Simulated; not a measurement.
# RbHgN₃O₆: reading a single point

```xyz
11
Lattice="5.6288 0.0176 -0.0401 0.0176 5.4478 0.0585 -0.0401 0.0585 5.5009" Properties=species:S:1:pos:R:3 pbc="T T T"
Rb    5.4673    5.5000    5.4931
Hg    2.7874    2.7715    2.7330
N     0.0629    2.8181    2.8231
N     2.7338    0.0440    2.6762
N     2.8031    2.6923    0.0643
O     0.0449    1.4559    2.7610
O     5.5992    4.1179    2.7089
O     2.8776    0.0559    1.3268
O     2.8252    0.1375    4.1700
O     1.3499    2.7307    5.5101
O     4.2404    2.7407   -0.0008
```

Method: PBE, no spin polarisation; PAW, plane waves to 420 eV, 3×4×4 (shifted by 0.5, 0.5, 0 steps) mesh, fermi-dirac occupations (width 0.1 eV), atoms fixed.

(1) What happens at the Fermi level?

(2) What do density and ELF say about some of the short contacts?

(3) Is the cell too large or too small?

(4) What is the formation energy?

(5) Which atom feels the largest force, and which way?

Origin: a cell with some sites substituted, so it need not be a known compound. Caveats: many states at the Fermi level without spin polarisation, so a magnetic state may lie lower; the k mesh is coarse if the cell is a metal; atoms or cell far from equilibrium.

Results:

(1) It is a metal, with about 16 states/eV a cell as the mean within 0.25 eV of the Fermi level, mostly O p (50 %) and N p (42 %).

(2) N–O at 1.29 Å: least valence density 2.76 e/Å³ and ELF 0.77 there. Hg–N at 2.67 Å: least valence density 0.24 e/Å³ and ELF 0.17 there. Rb–O at 2.91 Å: least valence density 0.10 e/Å³ and ELF 0.04 there. Both are smooth PAW fields, read partly inside the augmentation spheres.

(3) The pressure is -8.7 GPa (compression positive), so with the atoms held at these fractions the cell would first shrink; the forces are large, so a full relaxation may end otherwise. The principal stresses -9.8, -8.7, -7.6 GPa differ, so its shape would change too.

(4) 0.68 eV an atom against the elements' usual phases (free molecules for gases, crystals otherwise, with no correction for O₂ or N₂), so at this geometry it isn't bound against them. Relaxing would lower it.

(5) The largest is on O6: 5.31 eV/Å, components (-1.04, 5.13, -0.89). It makes 17° with the line to a nearest neighbour, N3 at 1.36 Å, pointing towards it.

Time and hardware: the run behind this (11 atoms in its input) took 1.7 min on 2 threads of Arm Neoverse N1. Launch command: `dft run input.yaml --threads 2 --pin off --max-ram 5120MiB --backend cpu --events-out ev --progress --plain --runs-dir out`. The host was shared, so the time is rough. The program was a development build.
